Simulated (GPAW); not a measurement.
The system is Te2Os.

```
Os Te
1.0
     0.00000    3.35547    3.35547
     3.35547    0.00000    3.35547
     3.35547    3.35547    0.00000
Os Te
1 2
Direct
  0.00000 0.00000 0.00000
  0.25000 0.25000 0.25000
  0.75000 0.75000 0.75000
```

The cell comes from a database or a generator and needn't be the stable form of this composition.

Base run:

| Quantity | Value |
| --- | --- |
| Program | GPAW 26.7.0 |
| Functional | RPBE |
| Potentials or basis | the program's PAW data sets (release 1.2.1) made for this functional |
| Cutoff | 600 eV |
| Basis | pw |
| k mesh | 7 × 7 × 7 |
| Occupations | fermi-dirac, width 0.05 eV |
| Spin | no spin polarisation |

Its results: pressure -6.6 GPa.

Question: The run is repeated on the same cell with these changes: functional from RPBE to LDA. What comes out?

Answer: Pressure -14.5 GPa.

LDA binds more tightly than RPBE, so the same cell stands under less pressure.

Not every run made on this cell is shown here.

Wall time of the runs with 3 atoms in the input: RPBE band structure, 51 s; LDA band structure, 52 s. They ran on one thread of Intel Xeon 6975P-C (Granite Rapids). This isn't a like-for-like benchmark. The hosts were shared, so the times are rough.
